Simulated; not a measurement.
Charge transition levels of Ge started on a B site in zincblende BN

Supercell of 64 atoms (a = 7.212 Å, b = 7.212 Å, c = 7.212 Å, α = 90.00°, β = 90.00°, γ = 90.00°), the single k point (¼, ¼, ¼) without its symmetry partners, the program with PAW and plane waves, without spin–orbit coupling. Each charge state was relaxed with PBEsol; other functionals are single points on PBEsol atoms; where several starts ran, each row takes the lowest. The valence top and gap of the host come from its small cell on a dense mesh, with the band extrema sought between the mesh points, lined up by the mean potential. Energies hold the monopole and alignment terms (assumed dielectric constant 7.1) and put the Fermi level at the host's valence top.

PBEsol (host gap 4.30 eV):

| charge | energy less that of q = +1 (eV) | moment (μB) | nearest atoms to the placed atom or the middle of the vacant sites (Å) |
| --- | --- | --- | --- |
| +1 | 0.000 | 0 (no spin) | N 1.76, N 1.76, N 1.76, N 1.76 |
| 0* | 4.912 | 1.0 | N 1.76, N 1.76, N 1.76, N 1.79 |
| −1* | 10.140 | 0 (no spin) | N 1.77, N 1.78, N 1.78, N 1.92 |

Where do the PBEsol transition levels lie? A level (q/q′) is [E(q′) − E(q)]/(q − q′).

Among the charges computed, from the valence top: (+1/0) at 4.91 eV (with a starred state), above the gap; (0/−1) at 5.23 eV (with a starred state), above the gap.

With a host gap of 5.80 eV, estimate where HSE06 puts the levels of the charges +1, −1.

Among the charges computed, from the valence top: (+1/−1) at 6.25 eV, above the gap, across charges that are missing here (it is a level only if those are never the lowest).

HSE06 (host gap 5.80 eV):

```
charge  energy less that of q = +1 (eV)  moment (μB)  nearest atoms to the placed atom or the middle of the vacant sites (Å)
    +1                            0.000  0 (no spin)                                          N 1.76, N 1.76, N 1.76, N 1.76
    −1                           12.500  0 (no spin)                                          N 1.77, N 1.78, N 1.78, N 1.92
```

* the charge sits partly or wholly in a band of the host, so this cell can't place a level with this state, and a match or miss with it says little.

A level within a few tenths of an eV of an edge may be shallow, or near the edge only because that functional's gap is too small. A cell of this size at one k point can't place a shallow carrier.

Semilocal functionals tend to spread a hole or an electron that a hybrid traps, and a hybrid on PBEsol atoms lacks the distortion that traps it.

The alignment term reaches 0.41 eV here, and the levels are uncertain by a good part of that.

By PBEsol the host's top filled band at this k point lies 0.38 eV below the valence top and its lowest empty band 1.15 eV above the conduction edge. A charge in those bands shifts the levels by as much, and the point-charge term doesn't apply to it.

A level outside the gap means that one of its two charge states isn't stable for a Fermi level in the gap, in this cell.

The results fit Ge on the boron site acting as a donor. Ge brings one valence electron more than the B it replaces; four bonds to N use the rest, so removing the extra electron leaves the +1 state with a filled bonding shell. Its four equal Ge–N distances of 1.76 Å are longer than the host's B–N bonds but short for Ge–N, as expected when a larger atom is squeezed into a stiff lattice that can relax outward only in part.

Added electrons probably enter mainly conduction-band states, so the computed positions above the gap are no measure of a donor binding energy. In the −1 state one Ge–N distance grows to 1.92 Å, which may hint at some Ge–N antibonding character, but doesn't establish a DX-like centre that traps two electrons. Nor does the HSE06 (+1/−1) value rule out a (+1/0) level inside the gap: it is the mean of the two single-electron steps, and the first could lie well below it.

Time and hardware: 11 of the runs behind this (inputs of 2 to 64 atoms) took 0.5 s to 12 min of wall time each (median 5.4 s), on 2 to 8 threads of Arm Neoverse V2 (where recorded), plus one NVIDIA GB200 or GB300 GPU for 7 of the runs. Of these: PBEsol single point (3 runs, 2 to 12 atoms), 0.5 to 3.6 s each on 7 to 8 threads, plus one NVIDIA GB300 GPU for one of the runs; PBEsol relaxation (2 runs, 64 atoms), 4.8 to 6.7 s each on one NVIDIA GB200 GPU, with 8 threads; HSE06 single point (5 runs, 2 to 64 atoms), 5.4 s to 12 min each on 2 to 8 threads, plus one NVIDIA GB200 or GB300 GPU for 3 of the runs. Launch command of the longest: `dft run in.yaml --threads 8 --pin off --max-ram 118750MiB --runs-dir r --events-out ev --progress --plain --backend cuda --devices 0,`. Each time covers all that its run computed. Some machines were shared with other jobs. The program was a development build.
